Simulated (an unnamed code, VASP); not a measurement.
One calculation of ZnS, two programs

```
Zn S
1.0
     3.79248    0.00000    0.00000
    -1.89624    3.35142    0.00000
     0.00000    0.00000   28.00000
Zn S
1 1
Direct
  0.33480 0.66960 0.50002
  0.66520 0.33040 0.49998
```

Change from the starting cell: strain along x -0.020, atoms relaxed.

Alike in both runs: functional PBE; dispersion D3(BJ); k mesh 9 × 9 × 1; occupations gaussian, width 0.02 eV; no spin polarisation.

The unnamed code relaxed the structure, and its values are those at the end. VASP's run is a single point on that final structure, the one shown.

|  | VASP | unnamed code |
| --- | --- | --- |
| version | VASP 6.6.1 | unnamed code |
| potentials or method | VASP PAW PBE potentials, release 64 (Zn, S) | scalar-relativistic, plane waves, PAW |
| plane-wave cutoff (eV) | 520 | 420 |
| valence electrons in the cell | 18 | 18 |

```csv
,VASP,unnamed code,unnamed code less VASP
gap on the k mesh at the Fermi level (eV),2.63,2.62,-0.006
least direct gap on the mesh (eV),2.63,2.62,-0.006
```

The unnamed code warned: «stress_scf_threshold_loose».
